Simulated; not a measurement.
The calculation used DFT PBE, scalar-relativistic, plane waves, PAW. All cells share a 420 eV cutoff and Γ-centred k meshes spaced at most about 0.3 Å⁻¹ (about 0.25 or finer for metals, 2π included). No spin polarisation.

Temperature and zero-point effects are left out.

Problem. Order these relaxed structures of ScNb2O3 by energy, lowest first, with the energy over the lowest of them.
A.

```
Sc Nb O
1.0
     4.98759    0.00000    0.00000
    -2.49380    4.31938    0.00000
     0.00000    0.00000    6.60463
Sc Nb O
2 4 6
Direct
  0.00000 0.00000 0.25000
  0.00000 0.00000 0.75000
  0.33333 0.66667 0.50000
  0.33333 0.66667 0.00000
  0.66667 0.33333 0.00000
  0.66667 0.33333 0.50000
  0.00000 0.40883 0.25000
  0.00000 0.59117 0.75000
  0.40883 0.00000 0.25000
  0.59117 0.00000 0.75000
  0.59117 0.59117 0.25000
  0.40883 0.40883 0.75000
```

B.

```
Sc Nb O
1.0
     2.97897    0.00000    0.00000
     0.00000    2.97897    0.00000
     0.00000    0.00000    9.08283
Sc Nb O
1 2 3
Direct
  0.00000 0.00000 0.00000
  0.00000 0.50000 0.65461
  0.50000 0.00000 0.34538
  0.00000 0.50000 0.40886
  0.50000 0.00000 0.59114
  0.50000 0.50000 0.00000
```

C.

```
Sc Nb O
1.0
     2.40973   -5.26972    0.00000
     2.40973    5.26972    0.00000
     0.00000    0.00000    3.37227
Sc Nb O
1 2 3
Direct
  0.50000 0.50000 0.00000
  0.19974 0.80026 0.00000
  0.80026 0.19974 0.00000
  0.00000 0.00000 0.00000
  0.50000 0.00000 0.50000
  0.00000 0.50000 0.50000
```

D.

```
Sc Nb O
1.0
     3.10624   -2.53949    0.00000
     3.10624    2.53949    0.00000
    -0.71260    0.00000   10.12676
Sc Nb O
2 4 6
Direct
  0.57043 0.02254 0.00742
  0.02254 0.57043 0.50742
  0.88442 0.42096 0.78893
  0.42096 0.88442 0.28893
  0.47932 0.98091 0.67078
  0.98091 0.47932 0.17078
  0.34506 0.50747 0.70073
  0.50747 0.34506 0.20073
  0.73137 0.49867 0.97649
  0.93821 0.12084 0.60561
  0.12084 0.93821 0.10561
  0.49867 0.73137 0.47649
```

Solution. A (0 meV/atom), D (24 meV/atom), B (364 meV/atom), C (527 meV/atom). Forms: A P6_3/mcm; D Cc; B P-4m2; C Cmmm. Counting O atoms around Nb and Sc (those within 1.25 times the shortest such distance or 1.15 times the sum of covalent radii; a slash parts the counts of unlike sites): A has Sc 3, Nb 6; D has Sc 5, Nb 4/5; B has Sc 4, Nb 5; C has Sc 2, Nb 5. Origin: A and D, each invented, then shaken at random and relaxed again; B and C, invented. Shaken at random and relaxed again, C falls into A, 0.53 eV/atom lower, so it is a saddle point or a shallow minimum.

For metals, differences of a few meV/atom aren't resolved. In P-4m2, Cmmm an odd number of electrons in the primitive cell allows no gap without spin; a larger cell or a magnetic state could open one. A magnetic state wasn't ruled out in cells without spin, among them P6_3/mcm, Cc, P-4m2, Cmmm. Cells without such a test can be saddle points. Some structure types and database cells were kept out of the candidates from the start, so a known form may be missing.
